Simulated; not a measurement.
Put Be₃Se₂O in P6/mmm (No. 191): Be on 3g; Se on 2e; O on 1a.

Method: DFT PBE, scalar-relativistic, plane waves, PAW. Cutoff 420 eV, Γ-centred mesh, Gaussian smearing, no spin polarisation.

Energies over the elements count from the elements' standard structures at the same level (O₂ as a molecule), with no fitted energy shifts.

Q: Which cell and coordinates does it relax to?

A:

Space group P6/mmm (No. 191). a = 4.158 Å, b = 4.158 Å, c = 6.820 Å, α = 90.00°, β = 90.00°, γ = 120.00°
```tsv
atom	site	symmetry	x	y	z
Be	3g	mmm	0.5000	0.0000	0.5000
Se	2e	6mm	0.0000	0.0000	0.2819
O	1a	6/mmm	0.0000	0.0000	0.0000
```

Around Be lie 4 Be at 2.08 Å and 4 Se at 2.56 Å; around Se lie 1 O at 1.92 Å and 6 Be at 2.56 Å; O has 2 Se at 1.92 Å. Another local minimum with the same sites may exist.

Q: Where does its energy lie, and is it a metal?

A: The formation energy is +0.10 eV/atom and the gap on the 12×12×6 mesh of the 6-atom cell is 0 eV (a metal). It can't be a ground state, since the elements alone are lower.

The last run used Gaussian smearing of 0.10 eV. The zero gap may come from the functional, which often closes small gaps. The reference form of Se is held partly by dispersion forces, which this level lacks. Symmetry constrained the relaxation, so the result can be a saddle point. Another cell of Be3Se2O relaxed alike, in P6_3/mmc, lies 0.91 eV/atom lower, so this cell isn't the stable form at this level.

Wall-clock times, where recorded: PBE single point (3 runs, 6 atoms), 3.3 to 13 s each; PBE cell relaxation (3 runs, 6 to 12 atoms), 21 s to 5.6 min each. They ran on one thread of Intel Xeon at 2.7 GHz. Launch command: `dft run input.yaml --threads 1 --pin off --max-ram 2560MiB --backend cpu --events-out ev --progress --plain --runs-dir out`. This isn't a like-for-like benchmark. The hosts were shared, and the program was a development build.
